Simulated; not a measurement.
## Notes on Ba3In2Br2O5

```
CELL_PARAMETERS angstrom
0.00000 4.31409 0.00000
4.31409 0.00000 0.00000
2.15705 2.15705 -12.69459
ATOMIC_POSITIONS crystal
Ba 0.50000 0.50000 0.00000
Ba 0.33860 0.33860 0.32280
Ba 0.66140 0.66140 0.67720
In 0.08220 0.08220 0.83560
In 0.91780 0.91780 0.16440
Br 0.20530 0.20530 0.58940
Br 0.79470 0.79470 0.41060
O 0.59400 0.09400 0.81200
O 0.09400 0.59400 0.81200
O 0.40600 0.90600 0.18800
O 0.90600 0.40600 0.18800
O 0.00000 0.00000 0.00000
```

Level: r2SCAN, no spin polarisation; 500 eV; 6×6×6 Γ-centred mesh; fermi-dirac occupations (width 0.013 eV); the program, fixed geometry.

(1) What is the character of the valence top and the conduction bottom?

(2) Metal or insulator? Give the gap.

(3) Where is the largest force?

(4) Is the cell too large or too small?

(5) Is it stable against the elements?

Origin: a known structure type with other elements, at an estimated volume, so it need not be a known compound.

Results:

(1) Within 0.7 eV of the edges, the states project mainly on O p (92 %) below the gap and on In s (50 %) and O s (16 %) above it.

(2) The gap is 2.00 eV, indirect (the least direct gap found is 2.63 eV).

(3) The largest is on Ba3 (and as large on other atoms): 0.91 eV/Å, components (0.00, 0.00, -0.91). It makes 52° with the line to a nearest neighbour, O8 at 2.75 Å.

(4) The pressure is -0.9 GPa (compression positive), so with the atoms held at these fractions the cell would first shrink; the forces are large, so a full relaxation may end otherwise.

(5) -2.40 eV an atom against the elements' usual phases (free molecules for gases, crystals otherwise, with no correction for O₂ or N₂), so it is bound against them; other compounds may still compete. Relaxing would lower it.

Cost: the run behind this (12 atoms in its input) took 1.8 min (wall time) on one thread (processor not recorded). The program was a development build.
